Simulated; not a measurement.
Theory: DFT PBE, scalar-relativistic, plane waves, PAW. Several structures of NaAl2O3 from a search were relaxed, and the powder pattern of one of them was computed from 10° to 70° in 2θ (λ = 1.5406 Å).

Cu Kα1 powder pattern (kinematic, no thermal factors).
2θ (°) (relative intensity): 14.97 (39), 22.54 (100), 30.20 (5), 36.19 (41), 38.01 (5), 38.59 (72), 42.34 (44), 46.01 (7), 47.17 (90), 59.33 (25), 62.81 (4), 63.47 (39), 64.01 (10), 65.62 (4), 66.43 (24), 68.27 (20)

Question: Which structure gives it?
A.

```
Na Al O
1.0
     3.00863    0.00000    0.00000
     0.00074    5.08757    0.00000
     1.31892    0.52367   12.21979
Na Al O
2 4 6
Direct
  0.61903 0.38959 0.15096
  0.21993 0.91162 0.95655
  0.40935 0.37522 0.61872
  0.90961 0.87518 0.61781
  0.01310 0.22635 0.38209
  0.51565 0.73042 0.37585
  0.97371 0.88963 0.47255
  0.47312 0.39435 0.47368
  0.54251 0.07474 0.31514
  0.04386 0.56478 0.31177
  0.89016 0.53454 0.66240
  0.38998 0.03359 0.66248
```

B.

```
Na Al O
1.0
     2.92897    0.00000    0.00000
    -1.46449    2.53657    0.00000
     0.00000    0.00000   11.82645
Na Al O
1 2 3
Direct
  0.00000 0.00000 0.00000
  0.33333 0.66667 0.61594
  0.66667 0.33333 0.38406
  0.00000 0.00000 0.50000
  0.33333 0.66667 0.32677
  0.66667 0.33333 0.67323
```

C.

```
Na Al O
1.0
     4.87572   -2.91640    0.00000
     4.87572    2.91640    0.00000
     0.00000    0.00000    5.05542
Na Al O
2 4 6
Direct
  0.83047 0.16953 0.98214
  0.16953 0.83047 0.48214
  0.19202 0.48699 0.99560
  0.48699 0.19202 0.49560
  0.51301 0.80798 0.99560
  0.80798 0.51301 0.49560
  0.85509 0.60206 0.83754
  0.39794 0.14491 0.83754
  0.20635 0.79365 0.00999
  0.60206 0.85509 0.33754
  0.14491 0.39794 0.33754
  0.79365 0.20635 0.50999
```

D.

```
Na Al O
1.0
     2.52929   -4.38055    0.00000
     2.52929    4.38055    0.00000
    -1.69984    0.00000    5.65279
Na Al O
2 4 6
Direct
  0.16658 0.83342 0.00000
  0.83342 0.16658 0.00000
  0.00000 0.00000 0.50000
  0.33354 0.66646 0.50000
  0.66646 0.33354 0.50000
  0.50000 0.50000 0.00000
  0.60704 0.94127 0.32305
  0.05873 0.39296 0.67695
  0.94127 0.60704 0.32305
  0.39296 0.05873 0.67695
  0.27321 0.27321 0.32368
  0.72679 0.72679 0.67632
```

Answer: B. Its strongest line, at 2θ = 22.54°, has d = λ/(2 sin θ) = 3.942 Å and is the (0 0 3) reflection of the conventional P-3m1 cell with a = 2.929 Å, c = 11.826 Å. The others have their strongest lines at 21.8° (P1); 31.5° (Cmc2_1); 41.6° (C2/m). In energy it lies 112 meV/atom above the lowest of those shown.

These are computed cells and needn't be stable.

Run times: 4 of the runs behind this (PBE cell relaxation; inputs of 6 to 12 atoms) needed 23 s to 10 min of wall time each, on one thread of Intel Xeon 6975P-C (Granite Rapids). Launch command: `dft run input.yaml --threads 1 --pin off --max-ram 2560MiB --backend cpu --events-out ev --progress --plain --runs-dir out`. The hosts were shared with other jobs. The program was a development build.
